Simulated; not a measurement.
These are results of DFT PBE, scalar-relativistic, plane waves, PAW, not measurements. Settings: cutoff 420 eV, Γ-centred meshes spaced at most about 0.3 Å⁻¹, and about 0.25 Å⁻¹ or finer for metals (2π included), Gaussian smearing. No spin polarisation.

Each guess is relaxed in cell and atoms at zero pressure, on a coarse mesh first where it starts far from rest and then on a converged one. The steps can't lower the symmetry of the start, but it can rise. Energies are static (0 K, no zero-point motion).

Two unrelaxed guesses for Si2I:

A.

```cif
data_structure
_symmetry_space_group_name_H-M 'P6_3/mmc'
_symmetry_Int_Tables_number 194
_cell_length_a 5.1517
_cell_length_b 5.1517
_cell_length_c 6.4265
_cell_angle_alpha 90.000
_cell_angle_beta 90.000
_cell_angle_gamma 120.000
_cell_volume 147.71
loop_
_atom_site_label
_atom_site_type_symbol
_atom_site_symmetry_multiplicity
_atom_site_Wyckoff_symbol
_atom_site_fract_x
_atom_site_fract_y
_atom_site_fract_z
_atom_site_occupancy
Si1 Si 2 d 0.33333 0.66667 0.75000 1
Si2 Si 2 a 0.00000 0.00000 0.00000 1
I1 I 2 c 0.33333 0.66667 0.25000 1
```

B.

```cif
data_structure
_symmetry_space_group_name_H-M 'Fd-3m:1'
_symmetry_Int_Tables_number 227
_cell_length_a 8.2891
_cell_length_b 8.2891
_cell_length_c 8.2891
_cell_angle_alpha 90.000
_cell_angle_beta 90.000
_cell_angle_gamma 90.000
_cell_volume 569.54
loop_
_atom_site_label
_atom_site_type_symbol
_atom_site_symmetry_multiplicity
_atom_site_Wyckoff_symbol
_atom_site_fract_x
_atom_site_fract_y
_atom_site_fract_z
_atom_site_occupancy
Si1 Si 16 c 0.87500 0.87500 0.12500 1
I1 I 8 b 0.25000 0.75000 0.25000 1
```

Question: Do they relax into the same structure? If not, which is lower?

Answer: No. B ends lower, by 224 meV/atom. A: P6_3/mmc at 24.6 Å³/atom → P6_3/mmc at 23.5 Å³/atom; B: Fd-3m at 23.7 Å³/atom → Fd-3m at 21.3 Å³/atom. Counting I atoms around Si (those within 1.25 times the shortest such distance or 1.15 times the sum of covalent radii, 1.27 where that leaves under three; a plus sign parts nearer from farther groups; the shortest distance is added where it exceeds 1.18 times the sum of covalent radii; a slash parts the counts of unlike sites), the end of A has Si 2+3/6 from 3.4 Å and the end of B has Si 6 from 3.3 Å. End of A. Conventional cell: a = 5.441 Å, c = 5.495 Å. Si on a site of symmetry -6m2 is surrounded by 2 I at 2.75 Å, 3 I at 3.14 Å and 6 Si at 3.43 Å; around Si on a site of symmetry -3m lie 2 Si at 2.75 Å, 6 I at 3.43 Å and 6 Si at 3.43 Å; I has 2 Si at 2.75 Å, 3 Si at 3.14 Å and 6 Si at 3.43 Å. End of B. Conventional cell: a = 7.996 Å. Si is surrounded by 6 Si at 2.83 Å and 6 I at 3.32 Å; I is surrounded by 12 Si at 3.32 Å and 4 I at 3.46 Å.

Ends held by symmetry can be saddle points. Neither end is the lowest form computed: that has space group P4/nmm (No. 129) and lies 0.50 eV/atom below the better end. Even the lowest of the cells shown lies +0.82 eV/atom against the elements. These runs have no spin–orbit coupling, which can matter for I.

Some structure types and database cells were kept out of the candidates from the start, so a known form may be missing.
